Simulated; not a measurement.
Relaxed bulk LaSi2, space group I4_1/amd (No. 141):

Space group I4_1/amd:1 (No. 141). a = 4.331 Å, b = 4.331 Å, c = 13.911 Å, α = 90.00°, β = 90.00°, γ = 90.00°
```tsv
atom	site	symmetry	x	y	z
La	4a	-4m2	0.0000	0.0000	0.0000
Si	8e	2mm.	0.0000	0.0000	0.4152
```

Miller indices refer to the conventional cell of I4_1/amd (No. 141), a = 4.331 Å, b = 4.331 Å, c = 13.911 Å, α = 90.00°, β = 90.00°, γ = 90.00°.

The (112) slab of 12 planes, 9.4 Å thick with 15 Å of vacuum as cut; outer planes Si (top) and Si (bottom).

Theory: DFT PBE, scalar-relativistic, plane waves, PAW. Plane waves to 420 eV, a k mesh through Γ of 6×5×1 on the computed 24-atom cell and Gaussian smearing (0.10 eV); no spin polarisation. A dipole correction removes the field between periodic images along c.

The slab's inner planes relax by over 3 % too, so it holds no bulk-like region.

Results for the relaxed slab:

```json
{
 "Surface energy (mean of both faces)": "0.68 J/m²",
 "Work function": "3.72 eV"
}
```

Relaxation lowers the energy by 0.050 J/m² a face; the largest move is 0.148 Å.

| plane (bottom to top) | atoms | spacing to next, bulk (Å) | relaxed (Å) | change (%) |
| --- | --- | --- | --- | --- |
| 1 | Si2 | 0.475 | 0.570 | +20.0 |
| 2 | La2 | 0.475 | 0.251 | -47.2 |
| 3 | Si2 | 1.852 | 1.965 | +6.1 |
| 4 | Si2 | 0.475 | 0.517 | +8.7 |
| 5 | La2 | 0.475 | 0.432 | -9.1 |
| 6 | Si2 | 1.852 | 1.910 | +3.1 |
| 7 | Si2 | 0.475 | 0.432 | -9.1 |
| 8 | La2 | 0.475 | 0.517 | +8.7 |
| 9 | Si2 | 1.852 | 1.965 | +6.1 |
| 10 | Si2 | 0.475 | 0.251 | -47.2 |
| 11 | La2 | 0.475 | 0.570 | +20.0 |
| 12 | Si2 |  |  |  |

With no bulk-like middle, the error of these values can't be bounded. Other terminations of this plane can be more stable.

Spin-orbit coupling is left out, which matters for the bands of heavy elements.

Worked out: the slab's 24 atoms lie 3.980 eV above the same atoms in the bulk. Shared over two faces of 46.55 Å² this is 42.8 meV/Å², and 1 eV/Å² is 16.02 J/m², which gives 0.68 J/m². The top two spacings change in opposite senses (+20.0 and -47.2 %).

Wall-clock times, where recorded: PBE single point (2 runs, 6 to 24 atoms), 6.3 to 57 s each; PBE cell relaxation (6 atoms), 80 s; PBE relaxation (24 atoms), 6.3 min. They ran on 4 threads of Arm Neoverse V1. Launch command: `dft run input.yaml --threads 4 --pin off --max-ram 10240MiB --backend cpu --events-out ev --progress --plain --runs-dir out`. This isn't a like-for-like benchmark. The hosts were shared, so the times are rough. The program was a development build.
